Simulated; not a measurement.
# SiC: a single-point run

The task is a single-point run on SiC. The structure is shown as the input types it. The cell is built on a prototype (rocksalt) and needn't be the phase found in nature.

Method: density functional or hybrid calculation with the settings of its input, plane waves (as first typed).

1 further run of the same task is left out (it didn't finish).

**1. The structure to begin with**

The structure is cubic, space group Fm-3m (No. 225). The conventional cell has a = 4.028 Å, b = 4.028 Å, c = 4.028 Å, α = 90.00°, β = 90.00°, γ = 90.00°. Si (site symmetry m-3m) has 6 C at 2.01 Å as nearest neighbours. C (site symmetry m-3m) has 6 Si at 2.01 Å as nearest neighbours.

Coordinates:

```xyz
2
Lattice="0.0000 2.0139 2.0139 2.0139 0.0000 2.0139 2.0139 2.0139 0.0000" Properties=species:S:1:pos:R:3 pbc="T T T"
Si    0.0000    0.0000    0.0000
C     2.0139    2.0139    2.0139
```

**2. The run**

input.yaml

```yaml
crystal:
  lattice:
    - [0.0, 2.0138689999, 2.0138689999]
    - [2.0138689999, 0.0, 2.0138689999]
    - [2.0138689999, 2.0138689999, 0.0]
  atoms:
    - { symbol: Si, position: [0.0, 0.0, 0.0] }
    - { symbol: C, position: [0.5, 0.5, 0.5] }
kpoints:
  mp_grid: { grid: [8, 8, 8] }
hamiltonian:
  xc: pbe
scf:
  occupations: { method: fermi_dirac, width: 0.02 }
  n_extra_bands: 4
  max_iter: 76
output:
  forces: true
  stress: true
  eigenvalues: true
basis:
  ecutwfc: 120
```

On the command line:

```console
dft run input.yaml --threads 4 --pin off --max-ram 3686MiB --backend cpu --events-out ev --progress --plain --runs-dir out
```

**Question.** How will this run end, and is anything wrong with its input?

The run converged and reported no error, with warnings (cutoff below recommended). It gives a pressure of 36 GPa, which is large; a structure far from rest gives such values too, whatever the setting.

The suspect setting: basis.ecutwfc is 120. With so few plane waves the basis is incomplete by a wide margin. The potentials' recommended cutoff is 420 eV.

To check: delete basis.ecutwfc (the default then holds).

Of two timed runs behind this (inputs of 2 atoms), the shorter took 0.18 s of wall time and the longer 0.22 s, on 4 threads of Intel Xeon 6975P-C (Granite Rapids). For example: PBE single point, 0.22 s. The hosts were shared with other jobs. The program was a development build.
